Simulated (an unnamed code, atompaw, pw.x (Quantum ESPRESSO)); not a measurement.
## Equation-of-state test of one PAW (atompaw) potential (Pt (Z = 78))

```
Element                 : Pt
Generator               : atompaw 4.2.0.5
Type                    : PAW
Functional              : PBEsol
Relativity              : scalar-relativistic
Frozen core             : [Xe] 4f14
Valence charge          : 10
Reference configuration : 5d8 6s2 6p0
Partial waves           : 6s (bound): rc 2.05 bohr; 6s channel at 0.45 Ry: rc 3.00 bohr; 6p (bound, empty): rc 3.00 bohr; 6p channel at 1.9 Ry: rc 3.00 bohr; 5d (bound): rc 2.35 bohr; 5d channel at 3.35 Ry: rc 3.00 bohr
Local potential         : bessel scheme, radius 2.20 bohr
Core correction         : smooth core density matched at 2.70 bohr
Augmentation charge     : sinc compensation charge, radius 2.35 bohr; PAW radius 3.00 bohr; waves and projectors: custom rrkj gramschmidtortho
```

Crystal test: fcc Pt in pw.x 7.5, no spin, 14³ k-points, Fermi–Dirac smearing 0.01 Ry, cutoffs 45/450 Ry. The reference is all-electron LAPW (unnamed code) with the same functional, mesh and smearing; V0 and B0 come from Birch–Murnaghan fits to the pressures at five volumes. Errors are pseudo minus all-electron; Δ is the rms difference of the E(V) curves that follow from these fits, minima aligned, over ±6 % about the mean V0. Mesh and smearing are coarse, so the numbers serve the comparison and aren't converged zero-temperature values; the lattice is a test structure that the element need not adopt.

All-electron: a0 = 3.920 Å (V0 = 15.06 Å³/atom), B0 = 284.6 GPa.

How far does the potential miss the all-electron equation of state?

mean pressure error (GPa): +13.82; a0 (Å): 3.979; a0 error (%): +1.49; B0 error (%): -5.2; Δ (meV/atom): 41.8. The largest radius (3.00 bohr) exceeds half the bond length (2.62 bohr), so the spheres overlap, which is one possible source of error among others. This is a poor potential for the solid.

| V (Å³/atom) | P all-electron (GPa) | P pseudo (GPa) |
| --- | --- | --- |
| 14.299 | 17.04 | 34.00 |
| 14.676 | 7.97 | 23.17 |
| 15.052 | 0.22 | 13.83 |
| 15.428 | -6.39 | 5.87 |
| 15.805 | -12.01 | -0.94 |

At the middle volume, how do free energy and pressure move when the wave cutoff is lowered (ecutrho held at 450 Ry)?

| cutoff (Ry) | shift of F (meV/atom) | shift of P (GPa) |
| --- | --- | --- |
| 20 | +72.6 | -1.63 |
| 27 | +35.2 | -1.34 |
| 36 | +3.4 | +0.18 |

The run at the middle volume (104 k-points, 9 iterations) took about 10 s on one core of a shared host (Intel(R) Xeon(R) 6975P-C, 192 threads, 756 GiB, load 75).
